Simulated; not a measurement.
**Two states of TiTe**

```xyz
4
Lattice="5.9741 2.9871 2.9871 2.9871 5.9741 2.9871 2.9871 2.9871 5.9741" Properties=species:S:1:pos:R:3 pbc="T T T"
Ti    0.0000    0.0000    0.0000
Ti    5.9741    5.9741    5.9741
Te    2.9871    2.9871    2.9871
Te    8.9612    8.9612    8.9612
```

Method: PBE, with U_eff = 4.99 eV on Ti d (all-electron-ortho-atomic projectors); PAW, plane waves to 420 eV, 6×6×6 Γ-centred mesh, fermi-dirac occupations (width 0.1 eV), atoms fixed.

State A: Ti1 up, Ti2 down (collinear spin). State B: Ti1 up, Ti2 up (collinear spin).

**Question.** Compare the two self-consistent states.

**Answer.** State A is lower by 9.9 meV an atom at zero smearing.

```
state  free energy (meV/atom)  largest moment in a small sphere (μB)  net moment (μB/cell)  gap on mesh (eV)  pressure (GPa)  largest force (eV/Å)
    A                     0.0                                   1.76                  0.00              2.10             3.8                  0.00
    B                     9.9                                   1.74                  4.00              1.73             4.1                  0.00
```

Origin: a known structure type with other elements, at an estimated volume, so it need not be a known compound. Caveats: no spin-orbit coupling, which can shift this gap by tenths of an eV.

Time and hardware: of two timed runs behind this (inputs of 4 atoms), the shorter needed 73 s of wall time and the longer 85 s, on one thread (processor not recorded). The program was a development build.
